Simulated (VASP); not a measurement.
Write the native input for VASP 6.6.1 that does the following.

```yaml
Task: single point
Functional: r2SCAN
Potentials_or_basis: VASP PAW PBE potentials, release 64 (C, Si, H)
Cutoff: 450 eV
k_mesh: 8 × 8 × 1
Occupations: gaussian, width 0.05 eV
Spin: no spin polarisation
Further_INCAR_settings: ALGO = Normal; EDIFF = 1e-07; NBANDS = 28
```

The structure of Si2HC2 lies in POSCAR:

```
Si2HC2
1.0
    3.0800000000      0.0000000000      0.0000000000
   -1.5400000000      2.6673580000      0.0000000000
    0.0000000000      0.0000000000     23.7900000000
C Si H
4 4 2
Direct
    0.0000000000      0.0000000000      0.3211910000
    0.3333330000      0.6666670000      0.4251480000
    0.6666670000      0.3333330000      0.5313090000
    0.3333330000      0.6666670000      0.6369440000
    0.3333330000      0.6666670000      0.3458510000
    0.6666670000      0.3333330000      0.4517340000
    0.3333330000      0.6666670000      0.5575760000
    1.0000000000      0.0000000000      0.6627630000
    0.0000000000      0.0000000000      0.7224245872
    0.0000000000      0.0000000000      0.2748610000
```

One way to write it, as run:

INCAR

```
SYSTEM = Si2HC2
  PREC = Accurate
  ENCUT = 450
  EDIFF = 1E-7
  ISMEAR = 0
  SIGMA = 0.05
  LREAL = .False.
  LASPH = .True.
  NELM = 80
  ALGO = Normal
  ISIF = 2
  LWAVE = .False.
  LCHARG = .False.
  METAGGA = R2SCAN
  LMIXTAU = .True.
  NBANDS = 28
```

KPOINTS

```
Automatic mesh
0
Gamma
  8 8 1
  0 0 0
```

Potentials or basis: VASP PAW PBE potentials, release 64 (C, Si, H).

Launch:

```bash
$ cat potpaw_PBE.64/C/POTCAR potpaw_PBE.64/Si/POTCAR potpaw_PBE.64/H/POTCAR > POTCAR
$ mpirun -np 1 vasp_std > vasp.out
```

It gave:

```yaml
Largest_force: 1.416 eV/Å
Band_gap_on_the_k_mesh: 2.94 eV, indirect (least direct gap 4.23 eV)
```

Caveat: the PAW data sets were made with another functional, which shifts forces and pressure a little.

It took 5.1 min on 1 thread of Intel(R) Xeon(R) 6975P-C (Granite Rapids) (shared host), peak memory 0.35 GiB.
